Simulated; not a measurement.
## Settings compared: YSb

input.yaml:

```yaml
crystal:
  lattice:
    - [0.0, 3.049998, 3.049998]
    - [3.049998, 0.0, 3.049998]
    - [3.049998, 3.049998, 0.0]
  atoms:
    - { symbol: Sb, position: [0.0, 0.0, 0.0] }
    - { symbol: "Y", position: [0.5, 0.5, 0.5] }
  symmetry: { tolerance: 0.0003 }
kpoints:
  mp_grid: { grid: [5, 5, 5], shift: [0, 0, 0] }
magnetization:
  spin_polarized: false
scf:
  occupations: { method: cold, width: 0.0227 }
hamiltonian:
  pseudopotentials: { kind: paw }
  xc: pbe
basis:
  ecutwfc: 420
output:
  forces: true
  stress: true
  eigenvalues: true
  write_density: true
  write_potential: true
  elf: true
  volumetric_format: npy
```

Launch command:

```bash
dft run input.yaml --threads 1 --pin off --max-ram 2560MiB --backend cpu --events-out ev --progress --plain --runs-dir out
```

Origin of the cell: a known structure type with other elements, at an estimated volume, so it need not be a known compound.

Output of this run (shortened):

```
Pseudopotentials: kind: paw
Pseudopotential: Sb, paw, valence charge 15, recommended cutoff 420 eV (normal), Sb.paw
Pseudopotential: Y, paw, valence charge 11, recommended cutoff 420 eV (normal), Y.paw
Functional definition: PBE
  exchange = pbe_x(kappa = kappa, mu = beta*pi^2/3)
  correlation = pbe_c(beta = beta)
Crystal: 2 atoms, lattice volume = 56.745 Å³
Basis set: ecut = 420 eV, 1067 PW (Γ), exchange–correlation on 60×60×60 points (8 copies of the dense FFT grid, shifted against one another)
Bands: 17, of which v1, the nominal top of the filled ones, is band 13 counted from 1 (12 counted from 0)
Symmetry: 48 space group operations
Space group: Fm-3m (ITA 225), of the structure as read, at distance tolerance 1.2e-3 Å
k-points: 10 of 125
[… 4 lines left out …]
Initial density: superposition of atomic densities (neutral atoms: chi_scale 0, normalization atom), corrected by the library's trained network
Functional: x = pbe(κ = 0.804, μ = 0.219515), c = pbe(β = 0.066725)
SCF iter   1: F=—  HF=-10335.472452 eV  Δρ=1.01e-3  dr2=5.39e-4
SCF iter   2: F=—  HF=-10335.471487 eV  S|Δr|=    0.00e0  Δρ=5.11e-4  dr2=1.30e-4
SCF iter   3: F=—  HF=-10335.471486 eV  S|Δr|=    0.00e0  Δρ=2.42e-4  dr2=1.70e-5
SCF iter   4: F=—  HF=-10335.471517 eV  S|Δr|=    0.00e0  Δρ=5.37e-5  dr2=1.02e-6
SCF iter   5: F=-10335.471518 eV  HF=-10335.471518 eV  S|Δr|=    0.00e0  Δρ=8.82e-6  dr2=4.02e-8
SCF 1 converged in 5 iterations: F = -10335.471518 eV  dr2 = 4.02e-8
SCF converged after 5 iterations
Stability not checked: this state was not tested for a lower state beside it, because cold or Methfessel-Paxton smearing, or corrected tetrahedra, fill the levels in a way that the test cannot read (fill_not_monotonic; […]
Free energy (F): -10335.471518 eV
Harris-Foulkes:  -10335.471518 eV  (|F-HF|=5.62e-10)
Internal energy: -10335.471375 eV  (E = F + TS)
E sigma→0 (E₀):  -10335.471470 eV
Entropy (-TS):   -0.000142 eV (-0.071 meV/atom)
Fermi energy:    10.228070 eV
--- Per-component energies (eV) ---
  E_band       = -256.508568
  E_kinetic    = 515.042931
  E_local      = -2165.766690  (includes V_loc(G=0)·N_el)
  E_nonlocal   = 413.198518
  E_hartree    = 914.848142
  E_xc         = -313.440918
  E_vxc        = -297.687596  (∫ρ·V_xc dr)
  E_paw        = -7402.520905  (= ΣΔE_a)
  E_vpaw       = -550.996903  (= ΣTr[D̂ρ^β])
  E_aug_tail   = 0.000002  (compensation charges beyond the density's cutoff)
  E_ewald      = -2296.832455
  E_smearing   = -0.000142  (= −TS)
  Σ components = -10335.471518   (vs F -10335.471518, Δ=0.00e0)
--- Forces (eV/Å), atoms counted from 1 ---
  atom   1  Sb    -0.000000     0.000000    -0.000000
  atom   2  Y      0.000000    -0.000000     0.000000
  max |Σ_I F_I| component: 0.0 eV/Å
--- Stress (GPa, compression-positive) ---
        3.308341       0.000000      -0.000000
       -0.000000       3.308341      -0.000000
       -0.000000       0.000000       3.308341
  P = ⅓ Tr σ = 3.3083 GPa (33.083 kbar)
```

The same input was run again with these changes:

1. `kpoints.mp_grid.grid` [5, 5, 5] → [3, 3, 3]; `hamiltonian.dispersion` default → d4
2. `scf.algorithm` default → direct_min
3. `scf.mixing.algorithm` default → anderson; `scf.mixing.beta` default → 0.5; `scf.mixing.ndim` default → 16
4. `hamiltonian.hubbard` default → { sites: [{ species: "Y", l: d, u_eff: 40.0 }] }; `scf.max_iter` default → 100

| run | end | SCF iterations | P (GPa) | max force component (eV/Å) | moment (μB) | ΔE(σ→0) (meV/atom) |
| --- | --- | --- | --- | --- | --- | --- |
| base | converged | 5 | 3.31 | 0.000 | – | 0 |
| 1 | converged | 7 | 1.51 | 0.000 | – | – |
| 2 | converged | 8 | 3.31 | 0.000 | – | 0.00 |
| 3 | converged | 5 | 3.31 | 0.000 | – | 0.00 |
| 4 | converged | 7 | 56.11 | 0.000 | – | – |

Energies are compared only where functional, datasets, charge and starting cell are the same.

Not properties of the system: run 1 (too coarse or loose: `kpoints.mp_grid.grid` = [3, 3, 3]), run 4 (an enormous U).

Caveats of the base run: no spin-orbit coupling, though heavy elements are present; the k mesh is coarse if the cell is a metal.

Time of the base run: 1.3 s of wall time on 1 CPU thread(s) of a shared host, from the program's own first density.
